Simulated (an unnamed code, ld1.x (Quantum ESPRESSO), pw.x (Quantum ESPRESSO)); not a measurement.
From atom to crystal: RRKJ potential for P (Z = 15)

- Element: P (Z = 15)
- Generator: ld1.x (Quantum ESPRESSO) 7.5
- Type: norm-conserving RRKJ (Kleinman–Bylander form)
- Functional: LDA (PW92)
- Relativity: scalar-relativistic
- Frozen core: [Ne]
- Valence charge: 5
- Reference configuration: 3s2 3p3
- Partial waves: 3p (bound): rc 1.35 bohr; 3d channel at 0.15 Ry: rc 1.20 bohr; 3s (bound): rc 1.60 bohr
- Local potential: the s channel
- Core correction: none
- rho0: 0.001

Crystal test: sc P in pw.x 7.5, no spin, 14³ k-points, Fermi–Dirac smearing 0.01 Ry, cutoffs 85/340 Ry. The reference is all-electron LAPW (unnamed code) with the same functional, mesh and smearing; V0 and B0 come from Birch–Murnaghan fits to the pressures at five volumes. Errors are pseudo minus all-electron; Δ is the rms difference of the E(V) curves that follow from these fits, minima aligned, over ±6 % about the mean V0. Mesh and smearing are coarse, so the numbers serve the comparison and aren't converged zero-temperature values; the lattice is a test structure that the element need not adopt.

```
V (Å³/atom)  P all-electron (GPa)  P pseudo (GPa)
     13.333                  7.83            7.12
     13.684                  3.84            3.22
     14.035                  0.49           -0.05
     14.386                 -2.33           -2.82
     14.737                 -4.77           -5.23
```

All-electron: a0 = 2.415 Å (V0 = 14.09 Å³/atom), B0 = 120.8 GPa.

Pseudopotential: mean pressure error (GPa): -0.57; a0 (Å): 2.412; a0 error (%): -0.15; B0 error (%): +0.6; Δ (meV/atom): 1.7.

**Question.** At the middle volume, how do free energy and pressure move when the wave cutoff is lowered (ecutrho kept at four times it)?

**Answer.**

| cutoff (Ry) | shift of F (meV/atom) | shift of P (GPa) |
| --- | --- | --- |
| 38 | +270.1 | -4.88 |
| 51 | +59.8 | -2.78 |
| 68 | +4.6 | -0.25 |

The run at the middle volume (120 k-points, 5 iterations) took about 12 s on one core of a shared host (Neoverse-V1, 64 threads, 495 GiB, load 29).
